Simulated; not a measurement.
**An O vacancy next to an O vacancy in orthorhombic Pca2_1 HfO2, 94 atoms, charge +1**

Level of theory: unnamed code, DFT, HSE06, PAW, plane waves.

The input as it was run:

```yaml
crystal:
  lattice:
    - [10.456577, 0.000000, 0.000000]
    - [0.000000, 10.034553, 0.000000]
    - [0.000000, 0.000000, 10.083143]
  atoms:
    - { symbol: Hf, position: [0.015856, 0.133861, 0.123883] }
    - { symbol: Hf, position: [0.015304, 0.133080, 0.624435] }
    - { symbol: Hf, position: [0.016246, 0.633363, 0.124140] }
    - { symbol: Hf, position: [0.017584, 0.634527, 0.624084] }
    - { symbol: Hf, position: [0.517165, 0.133568, 0.122999] }
    - { symbol: Hf, position: [0.517680, 0.135332, 0.624565], spin: 0.429 }
    - { symbol: Hf, position: [0.515389, 0.633396, 0.123380] }
    - { symbol: Hf, position: [0.520176, 0.642365, 0.627424], spin: 0.429 }
    - { symbol: Hf, position: [0.484137, 0.364605, 0.368145], spin: 0.429 }
    - { symbol: Hf, position: [0.482910, 0.366176, 0.871225] }
    - { symbol: Hf, position: [0.483634, 0.866998, 0.372596] }
    - { symbol: Hf, position: [0.483036, 0.868121, 0.876584] }
    - { symbol: Hf, position: [0.982790, 0.366354, 0.373260] }
    - { symbol: Hf, position: [0.982795, 0.366208, 0.874191] }
    - { symbol: Hf, position: [0.983601, 0.864555, 0.373074] }
    - { symbol: Hf, position: [0.983532, 0.865730, 0.874592] }
    - { symbol: Hf, position: [0.265426, 0.366422, 0.123984] }
    - { symbol: Hf, position: [0.258828, 0.364354, 0.625896], spin: 0.429 }
    - { symbol: Hf, position: [0.265437, 0.865824, 0.124318] }
    - { symbol: Hf, position: [0.267177, 0.867006, 0.624172] }
    - { symbol: Hf, position: [0.766329, 0.365834, 0.122927] }
    - { symbol: Hf, position: [0.766231, 0.366240, 0.623386] }
    - { symbol: Hf, position: [0.766225, 0.866116, 0.124068] }
    - { symbol: Hf, position: [0.768776, 0.867822, 0.623465] }
    - { symbol: Hf, position: [0.231589, 0.132345, 0.374302], spin: 0.429 }
    - { symbol: Hf, position: [0.232489, 0.132313, 0.874589] }
    - { symbol: Hf, position: [0.235223, 0.633644, 0.373454] }
    - { symbol: Hf, position: [0.233869, 0.634121, 0.873525] }
    - { symbol: Hf, position: [0.733399, 0.132878, 0.373302] }
    - { symbol: Hf, position: [0.733440, 0.133806, 0.873499] }
    - { symbol: Hf, position: [0.732686, 0.633576, 0.373242] }
    - { symbol: Hf, position: [0.734163, 0.633042, 0.875312] }
    - { symbol: O, position: [0.183106, 0.035264, 0.055193] }
    - { symbol: O, position: [0.187088, 0.039883, 0.557492] }
    - { symbol: O, position: [0.183589, 0.534119, 0.053495] }
    - { symbol: O, position: [0.190482, 0.536664, 0.555271] }
    - { symbol: O, position: [0.682954, 0.035401, 0.054028] }
    - { symbol: O, position: [0.685289, 0.037037, 0.555643] }
    - { symbol: O, position: [0.683159, 0.535541, 0.055208] }
    - { symbol: O, position: [0.673395, 0.530981, 0.552189] }
    - { symbol: O, position: [0.318326, 0.464732, 0.304076] }
    - { symbol: O, position: [0.318701, 0.466692, 0.798418] }
    - { symbol: O, position: [0.315231, 0.962997, 0.305853] }
    - { symbol: O, position: [0.315689, 0.964099, 0.805277] }
    - { symbol: O, position: [0.815548, 0.464137, 0.304782] }
    - { symbol: O, position: [0.815807, 0.464576, 0.803475] }
    - { symbol: O, position: [0.816735, 0.963604, 0.305400] }
    - { symbol: O, position: [0.815663, 0.963518, 0.805208] }
    - { symbol: O, position: [0.433388, 0.463654, 0.053231] }
    - { symbol: O, position: [0.432957, 0.964344, 0.055811] }
    - { symbol: O, position: [0.431783, 0.969641, 0.550587] }
    - { symbol: O, position: [0.933208, 0.464451, 0.054183] }
    - { symbol: O, position: [0.933138, 0.465583, 0.554592] }
    - { symbol: O, position: [0.933681, 0.963792, 0.055664] }
    - { symbol: O, position: [0.935806, 0.963256, 0.554609] }
    - { symbol: O, position: [0.066377, 0.036278, 0.306732] }
    - { symbol: O, position: [0.065334, 0.034925, 0.804723] }
    - { symbol: O, position: [0.067515, 0.535351, 0.305420] }
    - { symbol: O, position: [0.067605, 0.534117, 0.803046] }
    - { symbol: O, position: [0.567427, 0.034561, 0.302777] }
    - { symbol: O, position: [0.565175, 0.036664, 0.805175] }
    - { symbol: O, position: [0.563934, 0.536791, 0.306457] }
    - { symbol: O, position: [0.566201, 0.535916, 0.803473] }
    - { symbol: O, position: [0.382724, 0.226010, 0.257127], spin: 0.429 }
    - { symbol: O, position: [0.379317, 0.228729, 0.744045], spin: 0.429 }
    - { symbol: O, position: [0.382679, 0.730032, 0.250021] }
    - { symbol: O, position: [0.383682, 0.732473, 0.750974] }
    - { symbol: O, position: [0.882618, 0.229771, 0.249425] }
    - { symbol: O, position: [0.882054, 0.229948, 0.749208] }
    - { symbol: O, position: [0.882439, 0.728818, 0.249479] }
    - { symbol: O, position: [0.883979, 0.729339, 0.749413] }
    - { symbol: O, position: [0.132848, 0.269882, 0.250228] }
    - { symbol: O, position: [0.131024, 0.268266, 0.751125] }
    - { symbol: O, position: [0.132399, 0.769764, 0.249550] }
    - { symbol: O, position: [0.133881, 0.769855, 0.749523] }
    - { symbol: O, position: [0.632914, 0.269287, 0.247877] }
    - { symbol: O, position: [0.632536, 0.270844, 0.748497] }
    - { symbol: O, position: [0.632778, 0.769212, 0.249643] }
    - { symbol: O, position: [0.633028, 0.769520, 0.748628] }
    - { symbol: O, position: [0.117545, 0.270574, 0.500492] }
    - { symbol: O, position: [0.116425, 0.270068, 0.000120] }
    - { symbol: O, position: [0.119131, 0.770783, 0.499626] }
    - { symbol: O, position: [0.116690, 0.768839, 0.999562] }
    - { symbol: O, position: [0.612338, 0.268674, 0.497171] }
    - { symbol: O, position: [0.616728, 0.270270, 0.998032] }
    - { symbol: O, position: [0.618897, 0.773006, 0.500518] }
    - { symbol: O, position: [0.616661, 0.769784, 0.999429] }
    - { symbol: O, position: [0.366639, 0.230030, 0.999761] }
    - { symbol: O, position: [0.371339, 0.726854, 0.501775] }
    - { symbol: O, position: [0.366408, 0.729654, 0.000346] }
    - { symbol: O, position: [0.866203, 0.230504, 0.499378] }
    - { symbol: O, position: [0.866788, 0.229398, 0.999312] }
    - { symbol: O, position: [0.867122, 0.728481, 0.499709] }
    - { symbol: O, position: [0.866686, 0.729711, 0.999932] }
  symmetry: { detect: false }
kpoints:
  mp_grid: { grid: [1, 1, 1], shift: [0.25, 0.25, 0.25] }
hamiltonian:
  xc: hse06
total_charge: 1
magnetization:
  spin_polarized: true
scf:
  occupations: { method: fermi_dirac, width: 0.01 }
output:
  forces: true
  eigenvalues: true
  populations: true
  charged_corrections: { epsilon: 28 }
  eigenstates: { kpoints: [[0.25, 0.25, 0.25]], e_range: [-6.0, 6.0], localisation: true }
```

Command:

```sh
dft run in.yaml --threads 8 --pin off --max-ram 118750MiB --runs-dir r --events-out ev --progress --plain --backend cuda --devices 0, --max-vram 170GiB
```

The program printed, less machine lines and repeats, with […] for rows cut from tables:

```
Pseudopotentials: kind: paw
Functional definition: HSE06
  parameter a = 0.25
  parameter omega = 0.11/bohr
  exchange = pbe_x - a*pbe_x_sr(omega) + a*exact_x_sr(omega)
  correlation = pbe_c
Crystal: 94 atoms, lattice volume = 1057.995 Å³
Basis set: ecut = 420 eV, 20751 PW (Γ), exchange–correlation on 144×144×144 points (8 copies of the dense FFT grid, shifted against one another)
Bands: 724, of which v1, the nominal top of the filled ones, is band 602 counted from 1 (601 counted from 0)
Symmetry: 1 space group operations
k-points: 1
Non-local potential: Hf, projectors of the file, l = 0: 3, l = 1: 2, l = 2: 2, l = 3: 3
Non-local potential: O, projectors of the file, l = 0: 2, l = 1: 2, l = 2: 1
PAW form: soft (Blöchl's): semilocal exchange-correlation on the pseudo side does not see the compensation charge
PAW frozen core: Hf, regenerated for the run's functional, and the local potential with it (the file was generated under x = pbe(κ = 0.804, μ = 0.2195149727645171), c = pbe(β = 0.06672455060314922))
PAW frozen core: O, regenerated for the run's functional, and the local potential with it (the file was generated under x = pbe(κ = 0.804, μ = 0.2195149727645171), c = pbe(β = 0.06672455060314922))
PAW one-centre angular grid: Hf, 590 points (default); XC on 64 Gauss nodes
PAW one-centre angular grid: O, 110 points (default); XC on 96 Gauss nodes
Initial density: superposition of atomic densities (chi_scale 0.1, normalization cell, long waves kept (reshape's long-wave potential 0.51 eV rms))
Starting moments: Σ|m| = 3.003 μB on 7 of 94 sites
Initial wavefunctions: pseudopotential atomic-orbital guess
Functional: x = pbe(κ = 0.804, μ = 0.2195149727645171), c = pbe(β = 0.06672455060314922), warm-up for x = pbe(κ = 0.804, μ = 0.2195149727645171) + 0.25 (exact − pbe) at short range (hse, ω = 0.20786987370883472 Å⁻¹), c = pbe(β = 0.06672455060314922); HSE06 as pw.x's `hse` composes it (authors' and Libxc's form: `xc: wpbeh`)
iter 1 solved again at ethr=6.67e-3 eV; its pass at ethr=1.00e-1 eV (dr2=8.03e1 eV) is discarded
SCF iter   1: F=—  HF=-538468.175690 eV  |F-HF|=—  |Δ(HF+E_count)|=         —  Δρ=4.65e-2 (↑4.18e-2 ↓4.65e-2)  dr2=8.16e1  dr2_m=1.04e0  M=0.966 μB ∫|m|=1.119 μB  β_m=0.30  ethr=6.67e-3  ⟨swp⟩=3.0  Hψ=6998  notcnv=0
preconditioner: auto → none  [insulator: Δε(μ)=0.081 eV  Ē_g=18.898 eV  σ=0.010 eV  W_gap=0.97  n_scr=396 (ndim 8)  ℏωp=38.5 eV  f_vac=0.001  D(μ)=3.38/eV (n_scr^D=6)]
SCF iter   2: F=—  HF=-538448.850408 eV  |F-HF|=—  |Δ(HF+E_count)|=    1.93e1  Δρ=2.54e-2 (↑2.42e-2 ↓2.54e-2)  dr2=1.98e1  dr2_m=5.50e-1  M=1.000 μB ∫|m|=1.115 μB  β_m=0.30  ethr=6.67e-3  ⟨swp⟩=9.5  Hψ=3547  notcnv=0  defer=4
[…]
Mixer restart at iter 7: flushing history
spin-set hold released at iteration 7 (site moments contracting): the magnetisation degrees of freedom join the quasi-Newton model from the next iteration; the mixer history was flushed
[…]
SCF 1 stopped early in 13 iterations: F = -538446.479210 eV  dr2 = 1.73e-5
  greatest PAW one-centre occupation: 0.999 electrons in one spin orbital (limit 2), on the Hf atom at site 27 (counted from 0), in its partial waves of l = 0
Initial density: handed on by an earlier stage of this run
Starting moments: Σ|m| = 3.003 μB on 7 of 94 sites; this step starts from the density that it was given
Initial wavefunctions: those handed on with the density
Functional: x = pbe(κ = 0.804, μ = 0.2195149727645171) + 0.25 (exact − pbe) at short range (hse, ω = 0.20786987370883472 Å⁻¹), c = pbe(β = 0.06672455060314922); HSE06 as pw.x's `hse` composes it (authors' and Libxc's form: `xc: wpbeh`)
Exchange kernel: α = 0.2500, screened, ω = 0.2079 Å⁻¹, Wigner–Seitz truncation, v(0) = 914.5774 eV·Å³, q-mesh 1×1×1, nearest image of the exchange supercell L = 10.03 Å, pair-density grid 50×50×50, without the augmentation charges, whose exchange is taken in its separable form (sized by the pseudopotential files, 72×72×72 at the most)
Frozen-core exchange: fock
[…]
preconditioner: auto → none  [insulator: Δε(μ)=1.378 eV  Ē_g=21.622 eV  σ=0.010 eV  W_gap=1.00  n_scr=396 (ndim 8)  ℏωp=38.5 eV  f_vac=0.040  D(μ)=0.00/eV (n_scr^D=0)]
[…]
hybrid outer 1: dexx = +6.113e-1 eV, tail = 1.59e-2 eV
preconditioner: auto → none  [insulator: Δε(μ)=1.470 eV  Ē_g=21.369 eV  σ=0.010 eV  W_gap=1.00  n_scr=396 (ndim 8)  ℏωp=38.5 eV  f_vac=0.045  D(μ)=0.00/eV (n_scr^D=0)]
[…]
SCF 3 converged in 11 iterations: F = -538453.023143 eV  dr2 = 3.91e-10
  Residual-converged pass: ⟨swp⟩=4.0  Hψ=3714  notcnv=0  max |occ|·‖R‖ = 1.3e-7 eV (tolerance 2.7e-7 eV)  dr2=4.81e-10  dr2_m=1.94e-11  dr2_onsite=9.90e-11  max |Δocc| = 0.0e0
  greatest PAW one-centre occupation: 1.003 electrons in one spin orbital (limit 2), on the Hf atom at site 27 (counted from 0), in its partial waves of l = 0
hybrid outer 2: dexx = +7.946e-5 eV, tail = 1.89e-6 eV, Δε = 1.25e-2 eV (about 4.06e-4 eV left of the loop's levels), ΔF = 1.54e-2 eV/Å (tail 3.11e-3)
[…]
preconditioner: auto → none  [insulator: Δε(μ)=1.471 eV  Ē_g=21.371 eV  σ=0.010 eV  W_gap=1.00  n_scr=396 (ndim 8)  ℏωp=38.5 eV  f_vac=0.045  D(μ)=0.00/eV (n_scr^D=0)]
[…]
SCF iter   5: F=—  HF=-538453.023133 eV  |F-HF|=—  |Δ(HF+E_count)|=   1.05e-9  Δρ=2.00e-7 (↑1.90e-7 ↓2.00e-7)  dr2=1.18e-9  dr2_m=6.83e-11  M=1.000 μB ∫|m|=1.132 μB  β_m=0.62  ethr=8.00e-12 (applied; sched 1.00e-12)  ⟨swp⟩=8.5  Hψ=2668  notcnv=0
SCF iter   6: F=-538453.023133 eV  HF=-538453.023133 eV  |F-HF|=2.33e-10  |Δ(HF+E_count)|=  1.16e-10  Δρ=9.43e-8 (↑9.43e-8 ↓8.92e-8)  dr2=2.67e-10  dr2_m=3.33e-11  M=1.000 μB ∫|m|=1.132 μB  ethr=1.45e-11 (applied; sched 1.00e-12)  ⟨swp⟩=2.0  Hψ=2651  notcnv=0
SCF 4 converged in 6 iterations: F = -538453.023133 eV  dr2 = 2.67e-10
  Residual-converged pass: ⟨swp⟩=3.0  Hψ=3166  notcnv=0  max |occ|·‖R‖ = 1.9e-7 eV (tolerance 2.7e-7 eV)  dr2=3.19e-10  dr2_m=3.41e-11  dr2_onsite=3.85e-11  max |Δocc| = 0.0e0
hybrid outer 3: dexx = +6.252e-8 eV, tail = 4.90e-9 eV, Δε = 1.50e-4 eV (about 1.22e-5 eV left of the loop's levels), ΔF = 2.63e-4 eV/Å (tail 1.09e-4)
NSCF: frozen V_eff on 1 k-points
this state was not tested for a lower state beside it, because the functional holds exact exchange (a hybrid, or Hartree-Fock), whose exchange loop this test does not read (fock_operator); the stability check (scf.self_checks: high) cannot read this state: a pseudopotential is PAW: the check reads norm-conserving sets alone
hybrid SCF converged: 3 outer / 24 inner (+13 warm-up), last move |dexx| = 6.25e-8 eV, tail = 4.90e-9 eV
Magnetization: 1.0000 μB (602.0000 up, 601.0000 down)
Absolute magnetization: 1.1411 μB (∫|ρ↑−ρ↓|, with the PAW one-centre terms)
Spin contamination: 0.0144 ħ² per cell (⟨S²⟩ above its minimum at these occupations)
Per-site moments (μB) at R_I (Å): [(2.756074625710705e-5, 0.8376763430081556), (0.0005666406940108482, 0.8343023849316483), (4.070057319228003e-5, 0.8377285402801196), (0.0005961783501892702, 0.8397856387735314), (0.0003124735095115833, 0.8370588761233577), (0.005003615689883566, 0.838046413463768), (0.00023517920436968368, 0.8389792871199261), (0.04011507256441105, 0.8644392500005773), (0.0257545
Free energy (F): -538453.023133 eV
Harris-Foulkes:  -538453.023133 eV  (|F-HF|=2.33e-10)
Internal energy: -538453.023133 eV  (E = F + TS)
E sigma→0 (E₀):  -538453.023133 eV
Fermi energy:    17.971302 eV
--- Per-component energies (eV) ---
  E_band       = -2160.179145
  E_kinetic    = 24307.429896
  E_local      = -188527.624293  (includes V_loc(G=0)·N_el)
  E_nonlocal   = -37352.019652
  E_hartree    = 86424.369092
  E_xc         = -11228.072124
  E_vxc        = -11344.844857  (∫ρ·V_xc dr)
  E_exx        = -4906.620945  (= α·E_x^exact, valence–valence)
  E_paw        = -229076.363831  (= ΣΔE_a)
  E_vpaw       = 47721.230874  (= ΣTr[D̂ρ^β])
  E_aug_tail   = 0.152076  (compensation charges beyond the density's cutoff)
  E_ewald      = -178129.485146
  E_core_change = 35.211788  (= ΣΔE_core)
  E_smearing   = -0.000000  (= −TS)
  E_closure    = 0.000005  (closes the sum)
  E_deformation_potential = 24.244251  (in the stress; not in F)
  Σ components = -538453.023133   (vs F -538453.023133, Δ=0.00e0)
--- Forces (eV/Å), atoms counted from 1 ---
  atom   1  Hf    -0.00913424    -0.06712548     0.09363738
  atom   2  Hf    -0.00543208    -0.05073479     0.09347828
  atom   3  Hf    -0.01314661    -0.05798919     0.08103757
  atom   4  Hf    -0.01910773    -0.05564483     0.08539039
  atom   5  Hf    -0.02117924    -0.07936553     0.08595514
  atom   6  Hf    -0.03306452    -0.08135586     0.05484325
  atom   7  Hf    -0.00498032    -0.05227855     0.09466488
  atom   8  Hf    -0.02769887    -0.08531598     0.06557492
  atom   9  Hf    -0.02416484     0.01641900     0.16068601
  atom  10  Hf     0.00786997     0.05805110     0.14912000
  atom  11  Hf     0.02823713     0.06188202     0.06749975
  atom  12  Hf     0.01867905     0.04314340     0.07585996
  atom  13  Hf     0.01795997     0.06136583     0.08102367
  atom  14  Hf     0.01953040     0.05772528     0.08436313
  atom  15  Hf     0.02057794     0.06688092     0.08157655
  atom  16  Hf     0.00506468     0.05345295     0.08779953
  atom  17  Hf    -0.03642479     0.05101810     0.07238576
  atom  18  Hf     0.04039016     0.01947398    -0.01554996
  atom  19  Hf    -0.01203082     0.05654745     0.09500052
  atom  20  Hf    -0.03097088     0.07232250     0.09686245
  atom  21  Hf    -0.01078150     0.05959036     0.08614813
  atom  22  Hf    -0.00753916     0.07331175     0.08718532
  atom  23  Hf    -0.01859775     0.04876052     0.08075754
  atom  24  Hf    -0.02846924     0.02730809     0.09371001
  atom  25  Hf     0.05906389     0.00411276     0.07795738
  atom  26  Hf    -0.00810600    -0.06696676     0.09248727
  atom  27  Hf    -0.00579828    -0.05491566     0.06667961
  atom  28  Hf     0.00089039    -0.06118212     0.08721211
  atom  29  Hf     0.02437801    -0.06590918     0.07835159
  atom  30  Hf     0.01867522    -0.07003341     0.10049872
  atom  31  Hf     0.01400581    -0.04813608     0.07489667
  atom  32  Hf     0.02258195    -0.02790606     0.08062120
  atom  33  O     -0.01799078     0.01052096    -0.01627343
  atom  34  O     -0.03235325    -0.00212870    -0.01534926
  atom  35  O     -0.01162448     0.00763036    -0.01157274
  atom  36  O     -0.04662634     0.02652703    -0.02201670
  atom  37  O     -0.01639302     0.01201695    -0.01484150
  atom  38  O     -0.02061692     0.01304546    -0.00898257
  atom  39  O     -0.01442364     0.00325936    -0.01962100
  atom  40  O      0.00436932     0.01845715    -0.00454289
  atom  41  O      0.00801374     0.02718664    -0.03910013
  atom  42  O      0.05504634    -0.02521119     0.00551280
  atom  43  O      0.00944221    -0.00741496    -0.01607988
  atom  44  O      0.02289441    -0.00050163    -0.00712337
  atom  45  O      0.01522585    -0.01040675    -0.01056238
  atom  46  O      0.01546423    -0.01157565    -0.01278663
  atom  47  O      0.01325986    -0.00332612    -0.01333559
  atom  48  O      0.02019049     0.00269310    -0.02031700
  atom  49  O     -0.02514255    -0.01671591    -0.01517397
  atom  50  O     -0.01531939    -0.00336779    -0.01790326
  atom  51  O     -0.00970740    -0.00884321     0.00060512
  atom  52  O     -0.02337359    -0.01087530    -0.01449710
  atom  53  O     -0.01398291    -0.01054907    -0.01380772
  atom  54  O     -0.01749540    -0.00347339    -0.01269450
  atom  55  O     -0.02721133    -0.00432196    -0.00299157
  atom  56  O      0.01608277    -0.00370631    -0.01563639
  atom  57  O      0.02163549     0.00812267    -0.00731592
  atom  58  O      0.01745322     0.00385567    -0.00878066
  atom  59  O      0.01650193     0.00706551    -0.01303955
  atom  60  O      0.02460312     0.00493030    -0.00804551
  atom  61  O      0.02622976     0.02002708    -0.02137122
  atom  62  O      0.03250195     0.02096446    -0.03590090
  atom  63  O      0.00510822    -0.00440087    -0.02753369
  atom  64  O     -0.00385107     0.03988173    -0.12417083
  atom  65  O      0.02318512     0.05495156    -0.04457175
  atom  66  O     -0.02320956     0.03872710    -0.06845922
  atom  67  O      0.00713169     0.03456716    -0.09131543
  atom  68  O     -0.01602438     0.03414561    -0.06972894
  atom  69  O     -0.01944716     0.03216111    -0.07753034
  atom  70  O     -0.01123935     0.03698852    -0.06496950
  atom  71  O     -0.01675409     0.03887307    -0.06308807
  atom  72  O     -0.01222397    -0.03166048    -0.07934876
  atom  73  O     -0.02898504    -0.02029752    -0.07678374
  atom  74  O     -0.01540073    -0.03609671    -0.06977229
  atom  75  O     -0.01465638    -0.03080625    -0.07366368
  atom  76  O     -0.02875889    -0.02294639    -0.07371751
  atom  77  O     -0.03890487    -0.02956812    -0.07880122
  atom  78  O     -0.00996964    -0.02733742    -0.07558618
  atom  79  O     -0.00392367    -0.02607338    -0.06045190
  atom  80  O     -0.02189085    -0.05261319    -0.06571681
  atom  81  O      0.01948529    -0.03818732    -0.07861777
  atom  82  O      0.02097279    -0.03594884    -0.06967456
  atom  83  O      0.02051301    -0.03144995    -0.07622214
  atom  84  O      0.03467192    -0.02288555    -0.05057618
  atom  85  O      0.00879194    -0.03318122    -0.07560655
  atom  86  O      0.00972065    -0.04232988    -0.06664593
  atom  87  O      0.01159946    -0.03395265    -0.07639835
  atom  88  O      0.01546533     0.03011514    -0.07430773
  atom  89  O      0.01471460     0.02872605    -0.06757007
  atom  90  O      0.01578943     0.03784317    -0.07641675
  atom  91  O      0.00713059     0.03530416    -0.06666890
  atom  92  O      0.01136289     0.03845302    -0.07358315
  atom  93  O      0.01593499     0.03776567    -0.06785798
  atom  94  O      0.01576043     0.03082782    -0.07905185
  max |Σ_I F_I| component: 2.38e-4 eV/Å
--- Charged-cell corrections in eV (Makov–Payne, q = +1.000 e, ε = 28.000) ---
  F (periodic)     = -538453.023133  (uncorrected; the corrections below are reported, never added to it)
  E_corr1          = +0.071562  (monopole, q²α_M/2εL)
  F Makov-Payne    = -538452.951571  (F + E_corr1; no measured alignment; for a localised charge, not one spread in a band: unchecked)
--- Band table (eV) ---
  k-point 0 ↑: bands = ["-49.3589", "-49.1570", "-49.1497", "-49.1343", "-49.1135", "-49.1105", "-49.0962", "-49.0949", "-49.0936", "-49.0919", "-49.0888", "-49.0771", "-49.0723", "-49.0693", "-49.0648", "-49.0605", "-49.0588", "-49.0547", "-49.0543", "-49.0508", "-49.0492", "-49.0472", "-49.0447", "-49.0406", "-49.0373", "-49.0345", "-49.0319", "-49.0221", "-49.0211", "-48.9606", "-48.8897", "-48 …
  k-point 0 ↓: bands = ["-49.3027", "-49.1562", "-49.1475", "-49.1308", "-49.1126", "-49.1089", "-49.0950", "-49.0944", "-49.0925", "-49.0910", "-49.0873", "-49.0715", "-49.0693", "-49.0642", "-49.0601", "-49.0586", "-49.0546", "-49.0543", "-49.0506", "-49.0486", "-49.0477", "-49.0470", "-49.0443", "-49.0403", "-49.0371", "-49.0342", "-49.0316", "-49.0220", "-49.0211", "-48.9533", "-48.8512", "-48 …
--- Löwdin populations: 94 sites ---
  site symbol       q [e]    m [muB]
     0     Hf     24.4281     0.0010
     1     Hf     24.4280     0.0056
[…]
    92      O      6.7255     0.0001
    93      O      6.7197    -0.0000
  spilling = 0.002874 (of n_electrons = 1203.000000)
```

Total energies depend on the potentials used, so only differences within one code and one set of settings carry meaning.

The atoms are those of an earlier PBEsol relaxation. One k point and one spin start were run, so the state needn't be the lowest, and an added charge can sit in a band of the host.

Time: 100 s of wall time on one NVIDIA GB200 with 8 processor threads, on a host shared with other runs; peak host memory 5.6 GiB.
